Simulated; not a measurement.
**Two states of Ca$_{2}$CuBr$_{2}$O$_{2}$**

```
CELL_PARAMETERS angstrom
0.04921 3.91984 0.02785
3.92249 0.04921 0.00872
1.96641 1.92250 -8.75483
ATOMIC_POSITIONS crystal
Cu 0.98722 0.02412 0.99050
O 0.46286 0.99900 0.99697
O 0.00757 0.46259 0.99858
Ca 0.41662 0.42755 0.17965
Ca 0.59394 0.58883 0.81367
Br 0.18289 0.13060 0.66419
Br 0.82014 0.85179 0.32585
```

Single point with r2SCAN, with U_eff = 4.73 eV on Cu d (all-electron-ortho-atomic projectors). Cutoff 500 eV, PAW datasets, 5×5×2 (shifted by 0, 0.5, 0.5 steps) k mesh, fermi-dirac filling (width 0.1 eV).

State A: no moments (collinear spin). State B: Cu1 up (collinear spin).

Q: Compare the two self-consistent states.

A: State B is lower by 17.4 meV an atom at zero smearing; in free energy at this smearing B lies -16.5 meV an atom from A.

```tsv
state	free energy (meV/atom)	largest moment in a small sphere (μB)	net moment (μB/cell)	gap on mesh (eV)	pressure (GPa)	largest force (eV/Å)
A	16.5	0.00	0.00	metal	-0.1	4.09
B	0.0	0.63	0.93	0.06	0.3	4.09
```

Origin: a strained cell with displaced atoms, so it need not be a known compound. Caveats: an odd or shifted mesh can miss the band edges, so this level's true gap may be smaller; atoms or cell far from equilibrium; the gap is not wide against the smearing; the input typed no starting moments; an odd electron count with no moments left, so an order that this cell can't hold may lie lower; the k mesh is coarse if the cell is a metal.

Of two timed runs behind this (inputs of 7 atoms), the shorter took 44 s of wall time and the longer 2.1 min, on one thread (processor not recorded). Launch command: `dft run input.yaml --threads 1 --pin off --max-ram 2560MiB --backend cpu --events-out ev --progress --plain --runs-dir out`. The program was a development build.
